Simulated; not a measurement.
**Calculated Ti-47 nuclear quadrupole resonance for Ti5Ge3 under strain**

Cell: an entry of the Crystallography Open Database (COD), relaxed with PBE at fixed cell and then changed (z stretched by 3 %, ions relaxed).

```
CELL_PARAMETERS angstrom
7.53700 0.00000 0.00000
-3.76850 6.52723 0.00000
0.00000 0.00000 5.37969
ATOMIC_POSITIONS crystal
Ti 0.33333 0.66667 0.00000
Ti 0.66667 0.33333 0.50000
Ti 0.66667 0.33333 0.00000
Ti 0.33333 0.66667 0.50000
Ti 0.25172 0.00000 0.25000
Ti 0.25172 0.25172 0.75000
Ti 0.00000 0.25172 0.25000
Ti 0.74828 0.00000 0.75000
Ti 0.74828 0.74828 0.25000
Ti 0.00000 0.74828 0.75000
Ge 0.61021 0.00000 0.25000
Ge 0.61021 0.61021 0.75000
Ge 0.00000 0.61021 0.25000
Ge 0.38979 0.00000 0.75000
Ge 0.38979 0.38979 0.25000
Ge 0.00000 0.38979 0.75000
```

Atom numbers follow the list; atoms alike are taken as one site, whose name carries the number of the first.

Level of theory: DFT, PBE, plane waves and PAW, scalar-relativistic, 420 eV cutoff, Γ-centred 6×6×7 k-points, Fermi–Dirac smearing 0.05 eV.

Ti-47: I = 5/2, Q = 302.0 mb (year-2017 value). Static lattice, zero field.

(1) Predict the zero-field Ti-47 lines of each site.

(2) And for 49Ti (I = 7/2, Q = 247.0 mb) on Ti5?

## Answers

(1) For I = 5/2 and η = 0 the lines are 3|C_Q|/20 and twice that; η pulls their ratio below 2.

| site | atoms | V_zz (10²¹ V/m²) | C_Q (MHz) | η | line frequencies (MHz) |
| --- | --- | --- | --- | --- | --- |
| Ti1 | 1, 2, 3, 4 | -1.98 | -14.5 | 0.00 | 2.17, 4.34 |
| Ti5 | 5, 6, 7, 8, 9, 10 | -4.49 | -32.8 | 0.24 | 5.22, 9.73 |

(2) C_Q scales with Q to -26.8 MHz, with lines at 2.27, 3.73, 5.72 MHz.

An axis of threefold or higher order runs through Ti1, so V_zz lies along it and η is zero.

The run finds no gap above 0.1 eV (a metal, or nearly one), so the gradients can move by 10 % or more with the k-mesh.

Cost: the run behind this (16 atoms in its input) took 32 s of wall time on 4 threads of Intel Xeon Platinum 8375C (Ice Lake), with a peak memory of 1.6 GiB. Launch command: `dft run input.yaml --threads 4 --pin off --max-ram 8192MiB --backend cpu --events-out ev --progress --plain --runs-dir out`. The host was shared with other jobs. The program was a development build.
